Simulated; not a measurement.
Property card of a HfO₂ sheet

The structure comes from a generated guess, relaxed at this level; another structure or a mixture of phases may lie lower.

Computed with DFT PBE+D3(BJ), scalar-relativistic, plane waves, PAW. Cutoff 420 eV; k points 12×12×1 on the computed 6-atom cell (Γ-centred); Gaussian smearing, width 0.02 eV; no spin polarisation.

This is a two-dimensional sheet: the third axis spans vacuum and isn't periodic.

```xyz
6
Lattice="3.1067 0.0000 0.0000 -1.5533 2.6905 0.0000 0.0000 0.0000 39.6724" Properties=species:S:1:pos:R:3 pbc="T T F"
Hf    1.5533    0.8968    8.2716
Hf    0.0000    1.7936   13.7284
O     0.0000    0.0000    9.4360
O     0.0000    0.0000    7.1048
O     0.0000    0.0000   12.5640
O     0.0000    0.0000   14.8952
```

The zero of energy is the elements' standard structures at the same level (O₂ as a molecule); no fitted shifts are applied.

```json
{"Layer group": "p-3m1 (No. 72)", "In-plane cell": "a = 3.107 Å, b = 3.107 Å, γ = 120.0°", "Area per atom": "1.39 Å²", "Thickness between the outermost nuclei": "7.79 Å", "Formation energy": "−2.667 eV/atom", "Band gap over mesh and path": "1.89 eV", "Löwdin character of the top 1 eV of the valence band": "O 2p 97 %", "Löwdin character of the lowest 1 eV of the conduction band": "Hf 5d 76 %, O 2p 19 %", "Bader charges (e)": "Hf1 2.42, Hf2 2.42, O3 -1.21, O4 -1.21, O5 -1.21, O6 -1.21"}
```

Levels along Γ–M–K–Γ, in eV from a zero inside the gap, sorted by energy at each point. Points in fractions of the primitive reciprocal vectors: Γ (0.000 0.000 0.000), M (0.500 0.000 0.000), K (0.333 0.333 0.000).
```tsv
point	k (1/Å, with 2π)	band 35	band 36	band 37	band 38	band 39	band 40	band 41
Γ	0.000	-2.80	-2.80	-1.53	-1.07	2.43	2.68	4.22
-	0.584	-3.40	-3.40	-1.28	-0.96	1.68	1.71	5.05
M	1.168	-2.68	-2.66	-1.33	-1.06	1.38	1.39	5.32
-	1.505	-2.96	-2.96	-1.37	-1.11	1.12	1.12	4.58
K	1.842	-2.55	-2.55	-1.47	-1.21	1.04	1.04	3.94
-	2.516	-3.15	-3.09	-1.24	-0.95	1.39	1.42	5.16
Γ	3.190	-2.80	-2.80	-1.53	-1.07	2.43	2.68	4.22
```

The last run used a 12×12×1 mesh for its 6-atom cell and Gaussian smearing of 0.02 eV. Spin–orbit coupling, which can matter for Hf, is left out. Kohn–Sham gaps at this level usually fall short of measured ones.

Timing: one of the runs behind this, the PBE+D3(BJ) single point (6 atoms in its input), took 3.8 min of wall time on one thread of Arm Neoverse N1, with a peak memory of 0.77 GiB. Launch command: `dft run input.yaml --threads 1 --pin off --max-ram 2560MiB --backend cpu --events-out ev --progress --plain --runs-dir out`. The host was shared with other jobs. The program was a development build.
